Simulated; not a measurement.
An input for a plane-wave PAW code:

```yaml
crystal:
  lattice:
    - [0.0, 2.4727295659, 2.4727295659]
    - [2.4727295659, 0.0, 2.4727295659]
    - [2.4727295659, 2.4727295659, 0.0]
  atoms:
    - { symbol: Lu, position: [0.0, 0.0, 0.0] }
    - { symbol: H, position: [0.25, 0.25, 0.25] }
    - { symbol: H, position: [0.75, 0.75, 0.75] }
basis:
  ecutwfc: 420
  ecutrho_ratio: 4
kpoints:
  mp_grid: { grid: [12, 12, 12] }
hamiltonian:
  xc: pbe
scf:
  occupations: { method: gaussian, width: 0.05 }
output:
  forces: true
  stress: true
  eigenvalues: true
  populations: true
  hubbard: { sites: [{ species: Lu, l: f }] }
magnetization:
  noncollinear: true
  spin_orbit: true
```

Launched as:
```sh
dft run input.yaml --threads 4 --pin off --max-ram 7168MiB --backend cpu --events-out ev --progress --plain --runs-dir out
```

The start was a prototype's sites filled with these elements; the Crystallography Open Database holds the compound in this structure.

Before reading the output: what should come out?

Pressure 4.0 GPa, gap on the mesh zero (metallic) (PBE+SOC).

About how long does the run take on 4 threads of AMD EPYC 9R45 96-Core Processor (Zen 5), with other jobs on the host, and how much memory does it need?

About 1.8 s, with a peak of 0.57 GiB.

What the program printed, in part:

```
Lu: projections on atomic orbitals take those of the free atom [Kr 4d10] 4f14 5s2 5p6 5d1 6s2, of charge +0.00 (hamiltonian.pseudopotentials.projection_atoms); the dataset's partial waves leave at most 6.8e-7 of an orbital's norm unspanned inside its sphere
Pseudopotentials: kind: paw_fr
Pseudopotential: Lu, paw_fr, valence charge 25, recommended cutoff 420 eV (normal), Lu.paw#standard-fr
Pseudopotential: H, paw_fr, valence charge 1, recommended cutoff 420 eV (normal), H.paw#standard-fr
Crystal: 3 atoms, lattice volume = 30.238 Å³
Basis set: ecut = 420 eV, 609 PW (Γ), exchange–correlation on 48×48×48 points (8 copies of the dense FFT grid, shifted against one another)
Bands: 36, of which v1, the nominal top of the filled ones, is band 27 counted from 1 (26 counted from 0)
Symmetry: 48 space group operations + 48 with time reversal
Magnetic group: BNS 225.117 (UNI 1619), of the structure as read, at distance tolerance 3.1e-5 Å
k-points: 72 of 1728
Projection manifold: j_resolved (fully-relativistic pseudo-atomic orbitals)
Initial density: superposition of atomic densities (chi_scale 0.1, normalization cell, long waves kept (reshape's long-wave potential 0.00 eV rms))
Initial wavefunctions: pseudopotential atomic-orbital guess
Functional: x = pbe(κ = 0.804, μ = 0.21951), c = pbe(β = 0.06672)
```

SCF trace (energy estimate counted from the last row):
```tsv
iteration	ΔE (eV)	density residual (eV)	M (μB)
1	-0.858	2.38e0	0.00e0
2	-0.201	4.18e-1	0.00e0
3	-0.029	1.11e-1	0.00e0
4	2.2e-03	1.91e-3	0.00e0
5	8.4e-05	9.55e-4	0.00e0
6	-4.6e-05	2.90e-4	0.00e0
7	0.000	1.24e-6	0.00e0
8	0.000	8.97e-8	0.00e0
9	0.000	2.16e-9	0.00e0
```

```
SCF 1 converged in 9 iterations: F = -14783.273665 eV  dr2 = 2.16e-9
SCF converged after 9 iterations
Magnetization: |M| = 0.0000 μB,  M = (+0.0000, +0.0000, +0.0000) μB
Absolute magnetization: 0.0000 μB (∫|m|)
  site 0: m = (+0.0000, +0.0000, +0.0000) μB, |m| = 0.0000 μB  (R = 0.88 Å)
  site 1: m = (+0.0000, +0.0000, +0.0000) μB, |m| = 0.0000 μB  (R = 0.88 Å)
  site 2: m = (+0.0000, +0.0000, +0.0000) μB, |m| = 0.0000 μB  (R = 0.88 Å)
Free energy (F): -14783.273665 eV
E sigma→0 (E₀):  -14783.273209 eV
Entropy (-TS):   -0.000911 eV (-0.304 meV/atom)
Fermi energy:    13.988835 eV
--- Forces (eV/Å), atoms counted from 1 ---
  atom   1  Lu     0.00000000     0.00000000     0.00000000
  atom   2  H      0.00000000     0.00000000     0.00000000
  atom   3  H      0.00000000     0.00000000     0.00000000
--- Stress (GPa, compression-positive) ---
        4.010232       0.000000       0.000000
        0.000000       4.010232       0.000000
        0.000000       0.000000       4.010232
  P = ⅓ Tr σ = 4.0102 GPa (40.102 kbar)
--- Band table (eV; the first three rows and the last of 72) ---
  k-point 0: bands = ["-41.8304", "-41.8304", "-17.4268", "-17.4268", "-10.4876", "-10.4876", "-10.4876", "-10.4876", "4.5502", "4.5502", "8.4033", "8.4033", "8.5422", "8.5422", "8.5422", "8.5422", "9.8232", "9.8232", "10.0308", "10.0308", "10.0902", "10.0902", "10.0902", "10.0902", "13.6245", "13.6245", "15.4724", "15.4724", "15.4724", "15.4724", "15.6867", "15.6867", "18.5442", "18.5442", "18.5442", "18.5442"]
  k-point 1: bands = ["-41.8286", "-41.8286", "-17.4354", "-17.4354", "-10.5216", "-10.5216", "-10.4931", "-10.4931", "4.7221", "4.7221", "8.4024", "8.4024", "8.5419", "8.5419", "8.5423", "8.5423", "9.8106", "9.8106", "10.0326", "10.0326", "10.0872", "10.0872", "10.0881", "10.0881", "12.8790", "12.8790", "15.5609", "15.5609", "15.7082", "15.7082", "16.5019", "16.5019", "18.4152", "18.4152", "18.4369", "18.4369"]
  k-point 2: bands = ["-41.8234", "-41.8234", "-17.4589", "-17.4589", "-10.6126", "-10.6126", "-10.5081", "-10.5081", "5.2042", "5.2042", "8.4009", "8.4009", "8.5413", "8.5413", "8.5429", "8.5429", "9.7695", "9.7695", "10.0380", "10.0380", "10.0799", "10.0799", "10.0829", "10.0829", "11.8485", "11.8485", "15.7497", "15.7497", "15.9549", "15.9549", "17.9539", "17.9539", "18.2832", "18.2832", "18.2879", "18.2879"]
  k-point 71: bands = ["-41.7930", "-41.7930", "-17.5936", "-17.5936", "-10.9270", "-10.9270", "-10.7834", "-10.7834", "8.4518", "8.4518", "8.4751", "8.4751", "8.5345", "8.5345", "8.9491", "8.9491", "9.3175", "9.3175", "10.0546", "10.0546", "10.0578", "10.0578", "10.1340", "10.1340", "10.1828", "10.1828", "12.9535", "12.9535", "15.9950", "15.9950", "20.4389", "20.4389", "20.8535", "20.8535", "20.8999", "20.8999"]
--- Löwdin populations: 3 sites ---
  site symbol       q [e]
     0     Lu     24.6771
     1      H      1.1464
     2      H      1.1464
--- Occupation matrices: 1 shell (Löwdin-built; ε = 2.00e-2, provisional) ---
  Lu0 f_4F spinor Tr n = 13.9843  λ = 0.998 0.998 0.999 0.999 0.999 0.999 0.999 0.999 0.999 0.999 0.999 0.999 0.999 0.999
```
